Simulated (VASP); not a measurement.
# PbS (Galena) with and without spin-orbit coupling

What does spin-orbit coupling change in PbS (Galena), and what does it cost? All runs use PBE. Left out of this account: 1 further run (self-consistent run: a reference on another mesh). The start is a cell from a database of measured crystal structures.

Program: VASP 6.6.1. Level of theory: PBE; plane waves and PAW (Pb_d, S), in the first sound run; inputs show where later runs differ. Results are calculated unless marked as measured.

The database entry behind the starting cell differs from later determinations by our own check (about 0.1 % short), so it need not match the best structure at ambient conditions.

**1. Set-up**

Symmetry: Fm-3m, No. 225, cubic system. Conventional cell: a = 5.931 Å, b = 5.931 Å, c = 5.931 Å, α = 90.00°, β = 90.00°, γ = 90.00°. Pb has 6 S at 2.97 Å nearest. Nearest to S lie 6 Pb at 2.97 Å. Farther neighbours and most contacts between anions are not listed.

As a file:

```cif
data_structure
_symmetry_space_group_name_H-M 'P 1'
_symmetry_Int_Tables_number 1
_cell_length_a 4.1942
_cell_length_b 4.1942
_cell_length_c 4.1942
_cell_angle_alpha 60.000
_cell_angle_beta 60.000
_cell_angle_gamma 60.000
_cell_volume 52.17
loop_
_atom_site_label
_atom_site_type_symbol
_atom_site_fract_x
_atom_site_fract_y
_atom_site_fract_z
_atom_site_occupancy
Pb1 Pb 0.00000 0.00000 0.00000 1
S2 S 0.50000 0.50000 0.50000 1
```

**2. Band structure (PBE)**

The mesh alone shows little of the dispersion and can miss band extrema, so KPOINTS_OPT adds a path through the symmetry points after the self-consistent cycle. PBE, the usual starting point, adds the gradient of the density.

INCAR reads:

```
SYSTEM = PbS
PREC = Accurate
ENCUT = 400
EDIFF = 1E-06
NELM = 100
ISMEAR = -1
SIGMA = 0.05
LREAL = .FALSE.
ALGO = Normal
GGA = PE
NBANDS = 22
LORBIT = 11
LWAVE = .FALSE.
LCHARG = .FALSE.
KPAR = 2
```

POSCAR reads:

```
PbS
1.0
    0.0000000000      2.9657500000      2.9657500000
    2.9657500000      0.0000000000      2.9657500000
    2.9657500000      2.9657500000      0.0000000000
Pb S
1 1
Direct
    0.0000000000      0.0000000000      0.0000000000
    0.5000000000      0.5000000000      0.5000000000
```

KPOINTS reads:

```
Automatic mesh
0
Gamma
6 6 6
0 0 0
```

KPOINTS_OPT reads:

```
Line mode
16
Line-mode
Reciprocal
  0.00000000   0.00000000   0.00000000 GAMMA
  0.50000000   0.00000000   0.50000000 X

  0.50000000   0.00000000   0.50000000 X
  0.50000000   0.25000000   0.75000000 W

  0.50000000   0.25000000   0.75000000 W
  0.37500000   0.37500000   0.75000000 K

  0.37500000   0.37500000   0.75000000 K
  0.00000000   0.00000000   0.00000000 GAMMA

  0.00000000   0.00000000   0.00000000 GAMMA
  0.50000000   0.50000000   0.50000000 L

  0.50000000   0.50000000   0.50000000 L
  0.62500000   0.25000000   0.62500000 U

  0.62500000   0.25000000   0.62500000 U
  0.50000000   0.25000000   0.75000000 W

  0.50000000   0.25000000   0.75000000 W
  0.50000000   0.50000000   0.50000000 L

  0.50000000   0.50000000   0.50000000 L
  0.37500000   0.37500000   0.75000000 K

  0.62500000   0.25000000   0.62500000 U
  0.50000000   0.00000000   0.50000000 X
```

Potentials, in the order of the species: Pb_d and S (PBE family, release 64).

Launch:

```bash
> mpirun -np 2 vasp_std
```

The program printed:

```text
[banner, memory and clock lines left out]
running    2 mpi-ranks, on    1 nodes
 distrk:  each k-point on    1 cores,    2 groups
 distr:  one band on    1 cores,    1 groups

 POSCAR found type information on POSCAR PbS
 POSCAR found :  2 types and       2 ions
 LDA part: xc-table for (Slater+PW92), standard interpolation
 POSCAR, INCAR and KPOINTS ok, starting setup
 FFT: planning ... GRIDC
 FFT: planning ... GRID_SOFT
 FFT: planning ... GRID
 WAVECAR not read
 entering main loop
       N       E                     dE             d eps       ncg     rms          rms(c)
DAV:   1     0.159556440537E+03    0.15956E+03   -0.77258E+03   726   0.776E+02
DAV:   2     0.349185045598E+01   -0.15606E+03   -0.14656E+03   764   0.255E+02
DAV:   3    -0.888791553953E+01   -0.12380E+02   -0.12277E+02   862   0.763E+01
DAV:   4    -0.922581257960E+01   -0.33790E+00   -0.33764E+00   856   0.129E+01
DAV:   5    -0.923852867358E+01   -0.12716E-01   -0.12716E-01  1050   0.251E+00    0.461E+00
DAV:   6    -0.875312164687E+01    0.48541E+00   -0.10669E+00  1064   0.618E+00    0.327E+00
DAV:   7    -0.875444226548E+01   -0.13206E-02   -0.13795E-01   890   0.150E+00    0.190E+00
DAV:   8    -0.875792110736E+01   -0.34788E-02   -0.15472E-02   820   0.104E+00    0.248E-01
DAV:   9    -0.875728973671E+01    0.63137E-03   -0.31473E-03  1058   0.393E-01    0.988E-02
DAV:  10    -0.875748358691E+01   -0.19385E-03   -0.42675E-04   776   0.927E-02    0.849E-02
DAV:  11    -0.875749566861E+01   -0.12082E-04   -0.61173E-05   874   0.679E-02    0.272E-02
DAV:  12    -0.875749650116E+01   -0.83255E-06   -0.24962E-06   850   0.102E-02
   1 F= -.87574965E+01 E0= -.87572780E+01  d E =-.437080E-03
 Start KPOINTS_OPT (optional k-point list driver)
k-point batch [1-16\160]
       N       E                     dE             ncg
DAV:   1     0.105815264615E+04   -0.39676E+04      704
DAV:   2    -0.152632600176E+04   -0.25845E+04      770
DAV:   3    -0.172342868333E+04   -0.19710E+03      836
DAV:   4    -0.172864423657E+04   -0.52156E+01      854
DAV:   5    -0.172883930452E+04   -0.19507E+00     1004
DAV:   6    -0.172884516235E+04   -0.58578E-02      970
DAV:   7    -0.172884521146E+04   -0.49109E-04      976
DAV:   8    -0.172884521287E+04   -0.14131E-05      698
DAV:   9    -0.172884521298E+04   -0.10848E-06      598
[...]
k-point batch [145-160\160]
       N       E                     dE             ncg
DAV:   1     0.790351767189E+03   -0.93361E+04      726
DAV:   2    -0.162677132874E+04   -0.24171E+04      744
DAV:   3    -0.181061079796E+04   -0.18384E+03      914
DAV:   4    -0.181523618709E+04   -0.46254E+01      842
DAV:   5    -0.181540999869E+04   -0.17381E+00     1018
DAV:   6    -0.181541438976E+04   -0.43911E-02      892
DAV:   7    -0.181541455086E+04   -0.16110E-03     1080
DAV:   8    -0.181541455154E+04   -0.67678E-06      732
```

Run time: 42 s. Hardware: 2 MPI ranks of Intel Xeon Platinum 8488C (Sapphire Rapids), shared host; peak memory 0.31 GiB.

Lines that name or quote the potential files are left out of all logs, and their timing lines are given in words.

Parts of OUTCAR (step 2):

```text
ion  position               nearest neighbor table
   1  0.000  0.000  0.000-   2 2.97   2 2.97   2 2.97   2 2.97   2 2.97   2 2.97
   2  0.500  0.500  0.500-   1 2.97   1 2.97   1 2.97   1 2.97   1 2.97   1 2.97

  LATTYP: Found a face centered cubic cell.
 ALAT       =     5.9315000000

 Subroutine GETGRP returns: Found 48 space group operations
 (whereof 48 operations were pure point group operations)

The static configuration has the point symmetry O_h .

 Found     16 irreducible k-points:

   k-points           NKPTS =     16   k-points in BZ     NKDIM =     16   number of bands    NBANDS=     22

   dimension x,y,z NGX =    28 NGY =   28 NGZ =   28
   dimension x,y,z NGXF=    56 NGYF=   56 NGZF=   56

   ENCUT  =  400.0 eV  29.40 Ry    5.42 a.u.   6.84  6.84  6.84*2*pi/ulx,y,z

   NELECT =      20.0000    total number of electrons

 k-points in reciprocal lattice and weights: Automatic mesh
   0.00000000  0.00000000  0.00000000       0.005
   0.16666667  0.00000000  0.00000000       0.037
   0.33333333  0.00000000  0.00000000       0.037
   0.50000000  0.00000000  0.00000000       0.019
   0.16666667  0.16666667  0.00000000       0.028
   0.33333333  0.16666667  0.00000000       0.111
   0.50000000  0.16666667  0.00000000       0.111
  -0.33333333  0.16666667  0.00000000       0.111
  -0.16666667  0.16666667  0.00000000       0.056
[...]
-0.33333333  0.33333333  0.16666667       0.111
  -0.33333333  0.50000000  0.16666667       0.056

 average (electrostatic) potential at core
       1 -91.5362       2 -85.4100

 E-fermi :   6.0034

 k-point     1 :       0.0000    0.0000    0.0000
  band No.  band energies     occupation
    ...
      6      -7.7778      2.00000
      7      -0.2148      2.00000
      8       3.6466      2.00000
      9       3.6466      2.00000
     10       3.6466      2.00000
     11      11.0356      0.00000
     12      11.0356      0.00000
     13      11.0356      0.00000
     14      12.5520      0.00000
     15      12.5520      0.00000
    ...

 k-point     2 :       0.1667    0.0000    0.0000
  band No.  band energies     occupation
    ...
      6      -7.5444      2.00000
      7      -0.9645      2.00000
      8       3.7203      2.00000
      9       3.7203      2.00000
     10       4.1977      2.00000
     11       9.2370      0.00000
     12       9.8402      0.00000
     13       9.8402      0.00000
     14      12.5010      0.00000
     15      13.1581      0.00000
    ...

 k-point     3 :       0.3333    0.0000    0.0000
  band No.  band energies     occupation
    ...
      6      -6.9528      2.00000
      7      -2.3067      2.00000
      8       3.9103      2.00000
      9       3.9103      2.00000
     10       5.0873      2.00000
     11       7.2944      0.00000
     12       8.3806      0.00000
     13       8.3806      0.00000
     14      13.1934      0.00000
     15      14.5616      0.00000
    ...

  Total        0.6896602      0.6896602      0.6896602      0.0000000     -0.0000000     -0.0000000
  in kB       21.1793269     21.1793269     21.1793269      0.0000000     -0.0000000     -0.0000000
  external PRESSURE =      21.1793269 kB  Pullay stress =       0.0000000 kB

  energy-cutoff  :      400.00
  volume of cell :       52.17
      direct lattice vectors                 reciprocal lattice vectors
     0.000000000  2.965750000  2.965750000    -0.168591419  0.168591419  0.168591419
     2.965750000  0.000000000  2.965750000     0.168591419 -0.168591419  0.168591419
     2.965750000  2.965750000  0.000000000     0.168591419  0.168591419 -0.168591419

 POSITION                                       TOTAL-FORCE (eV/Angst)
 -----------------------------------------------------------------------------------
      0.00000      0.00000      0.00000         0.000000     -0.000000      0.000000
      2.96575      2.96575      2.96575         0.000000      0.000000     -0.000000
 -----------------------------------------------------------------------------------
    total drift:                                0.000000      0.000000      0.000000

  FREE ENERGIE OF THE ION-ELECTRON SYSTEM (eV)
  ---------------------------------------------------
  free  energy   TOTEN  =        -8.7574965012 eV

  energy  without entropy=       -8.7570594212  energy(sigma->0) =       -8.75727796

 total charge
# of ion       s       p       d       tot
------------------------------------------
    1        1.488   0.505   9.846  11.840
    2        1.351   2.339   0.000   3.689
--------------------------------------------------
tot          2.839   2.844   9.846  15.529

[... 3 further parts left out ...]
```

Spin-orbit coupling is off here; with elements this heavy it splits and shifts levels by tenths of an eV or more. At this level the cell is under a pressure of 2.1 GPa, so at these settings it is away from equilibrium.

Numbers from this step:

```yaml
scf_cycles: 12
electrons: 20
bands: 22
irreducible_k_points: 16
symmetry_operations: 48
free_energy_toten: -8.757 eV
energy_at_zero_smearing: -8.757 eV
fermi_energy: 6.003 eV
pressure: 2.118 GPa
metallic: no
least_gap_on_mesh_and_path: 0.3651 eV
least_direct_gap_on_mesh_and_path: 0.3651 eV
valence_top_at_k: 0.5, 0, 0
conduction_bottom_at_k: 0.5, 0.5, 0.5
least_direct_gap_at_k: 0.5, 0.5, 0.5
```

The electronic bands at the labelled points (eV, zero at the valence-band top; v1 is the highest filled band, c1 the lowest empty one):

```csv
point,v4,v3,v2,v1,c1,c2,c3,c4
Γ,-6.04,-2.17,-2.17,-2.17,5.21,5.21,5.21,6.73
0.47 of the way,-7.16,-2.77,-2.77,-1.47,2.26,4.86,4.88,4.88
X,-7.20,-5.20,-3.44,-3.44,3.86,5.58,5.68,5.68
0.47 of the way,-7.58,-5.01,-3.73,-2.52,4.07,4.16,5.33,6.29
W,-7.95,-4.43,-4.43,-1.03,2.19,4.67,4.67,8.17
0.47 of the way,-7.96,-4.68,-3.85,-1.51,2.65,4.34,4.93,7.07
K,-7.98,-4.78,-2.94,-2.49,3.33,4.13,5.05,6.23
0.47 of the way,-7.83,-3.22,-1.72,-0.53,1.35,2.43,4.14,7.73
Γ,-6.04,-2.17,-2.17,-2.17,5.21,5.21,5.21,6.73
0.47 of the way,-7.32,-2.03,-2.03,-1.26,2.56,3.37,3.37,6.80
L,-8.85,-1.78,-1.78,0.00,0.37,1.96,1.96,8.66
0.47 of the way,-8.60,-3.22,-2.23,-1.28,1.66,2.70,3.71,7.89
U,-7.98,-4.78,-2.94,-2.49,3.33,4.13,5.05,6.23
0.47 of the way,-7.96,-4.70,-3.74,-1.64,2.77,4.29,4.96,6.91
W,-7.95,-4.43,-4.43,-1.03,2.19,4.67,4.67,8.17
0.47 of the way,-8.43,-3.56,-3.16,-1.01,1.63,3.56,4.14,8.00
L,-8.85,-1.78,-1.78,0.00,0.37,1.96,1.96,8.66
0.47 of the way,-8.60,-3.22,-2.23,-1.28,1.66,2.70,3.71,7.89
K,-7.98,-4.78,-2.94,-2.49,3.33,4.13,5.05,6.23
jump to U,-7.98,-4.78,-2.94,-2.49,3.33,4.13,5.05,6.23
0.47 of the way,-7.50,-5.08,-3.29,-3.12,3.88,5.12,5.41,5.58
X,-7.20,-5.20,-3.44,-3.44,3.86,5.58,5.68,5.68
```

Of the projections kept (Pb, S), the largest for each band there; the rest of the weight can lie on other orbitals:

```csv
point,v4,v3,v2,v1,c1,c2,c3,c4
Γ,Pb 0.66,S 0.88,S 0.88,S 0.88,Pb 0.87,Pb 0.87,Pb 0.87,Pb 1.00
X,Pb 0.93,S 0.64,S 0.75,S 0.75,Pb 1.00,S 0.67,Pb 0.62,Pb 0.62
W,Pb 0.95,S 0.68,S 0.68,S 0.80,Pb 0.90,S 0.65,S 0.65,Pb 0.82
K,Pb 0.93,S 0.66,S 0.79,S 0.59,S 0.51,Pb 0.70,S 0.66,Pb 0.90
Γ,Pb 0.66,S 0.88,S 0.88,S 0.88,Pb 0.87,Pb 0.87,Pb 0.87,Pb 1.00
L,Pb 0.89,S 0.94,S 0.94,S 0.61,Pb 0.72,Pb 1.00,Pb 1.00,S 0.65
```

The electronic bands as a text plot (rows in eV, shown from -8.0 to 6.4 only):

```
    6.1 | +       ++                           +              +
    5.5 |  +   +++++              +                           +++
    4.9 |++++++     +++++++     ++ +          ++++++        +++
    4.3 |     ++   +++ ++  ++++++   +        + +++ ++      + +
    3.7 | +     +++      +      +   ++      + +      +      + +++
    3.1 |  +  +     +   +++   ++     ++    + ++++    ++   ++ +
    2.5 |    +       +++  ++++ +       ++  +++   ++   ++ ++ +
    1.9 |   +              +  +       +  ++ +      ++   ++ +
    1.3 |                   ++         +             ++   +
    0.7 |                               ++++           + +
    0.1 |                                **             +
   -0.5 |                   **         **  *           * *
   -1.1 |  **        **    *  **      *     *    ******   *
   -1.7 | *  *      *  *  * *****   ******** *  *      *** **
   -2.3 |***            ****   *******     *****      ** *** *
   -2.9 |   ***    *     *    *               **     **   * ****
   -3.5 |      *****    *   **              *   *   **     *   **
   -4.1 |      *    ****  **                 *   * **       *
   -4.7 |       *   ******                    *****          **
   -5.3 |        ***                                           **
   -5.9 |*                       ***
   -6.5 | **                    *   *
   -7.1 |   *** ***           **     *                          *
   -7.7 |      *   ******    *        *        ****           **
         Γ       X    W  K        Γ      L     U  W     L   K|U X
```

The gap is 0.37 eV, direct at L.

(Part 1 of 4 ends here.)

[Lines on the potential files, build, host, timing and source positions are cut from VASP's logs without a mark.]

[Logs are printed without paths, hosts, clocks, repeated set-up lines and the standing remarks that a program may print on its own settings, such as how far it seeks lower states.]

[Hosts, paths, dates, database ids (printed as entryN), source tags and the programs' standing remarks are cut or masked in the printed files.]

[A measured line is paired with the nearest computed mode of its activity, which favours agreement.]

[In band tables of VASP the shares of atoms and orbitals are scaled to a sum of 1 inside the atoms' spheres.]
